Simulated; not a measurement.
Sr2TeS, ordered on the rocksalt lattice (R-3m) with 4 atoms a cell, relaxed with r2SCAN, was run under altered settings. All numbers are computed, without spin polarisation but where a row says otherwise.

```
S Te Sr
1.0
     2.24653    1.29703    7.40094
    -2.24653    1.29703    7.40094
     0.00000   -2.59407    7.40094
S Te Sr
1 1 2
Direct
  0.00000 0.00000 0.00000
  0.50000 0.50000 0.50000
  0.25778 0.25778 0.25778
  0.74222 0.74222 0.74222
```

The base run's other keys:
```yaml
kpoints:
  mp_grid: { grid: [4, 4, 4] }
hamiltonian:
  xc: hse06
scf:
  occupations: { method: fixed }
  n_extra_bands: 5
```

It takes 14 iterations with 2503 plane waves at 420 eV and 13 k points, and leaves a mean stress of -0.15 GPa. The gap over this mesh is 2.454 eV. It ran on 4 threads of Arm Neoverse V1 (shared host).

Outcomes, with energy and stress as changes against the base:
```tsv
setting	outcome	ΔF (meV/atom)	Δ mean stress (GPa)	gap on the mesh (eV)	iterations	wall time
PBE hybrid, exx coeff 0.05, unscreened	converged	–	+0.3	1.974	11	36 s
PBE hybrid, exx coeff 0.5, unscreened	converged	–	-0.5	4.616	20	38 s
scf.convergence.dr2_threshold: 0.0001	converged, warned	0.0	0.0	2.454	15	30 s
basis.ecutwfc: 40	not converged	–	–	–	199	94 s
```
A dash marks a value that wasn't obtained or can't be compared. Stress is positive in compression. The base took 37 s.

- PBE hybrid, exx coeff 0.05, unscreened. That is 5 % exact exchange, at all ranges, against HSE06's 25 % screened at 0.208 1/Å. The mean stress moves by +0.3 GPa and the gap on the mesh by -0.480 eV (to 1.974). Totals of different functionals aren't comparable.
- PBE hybrid, exx coeff 0.5, unscreened. That is 50 % exact exchange, at all ranges, against HSE06's 25 % screened at 0.208 1/Å. The mean stress moves by -0.5 GPa and the gap on the mesh by +2.162 eV (to 4.616). Totals of different functionals aren't comparable.
- scf.convergence.dr2_threshold: 0.0001. It converges in 15 iterations against the base's 14. Even so loose a threshold leaves the results unchanged here, which can't be counted on. Warned: force scf threshold loose.
- basis.ecutwfc: 40. No converged result was reached. It stopped after 199 iterations; the base needs 14. Nothing that it printed is a property of the solid. Error: did not converge after 91 iterations: delta_exx_tail = inf (threshold 1.00e-6) […]

Within 1 meV an atom, 0.1 GPa and 0.005 eV of the base stay: scf.convergence.dr2_threshold: 0.0001.

Spin-orbit coupling is left out, which matters wherever the heavy atoms make up the band edges.
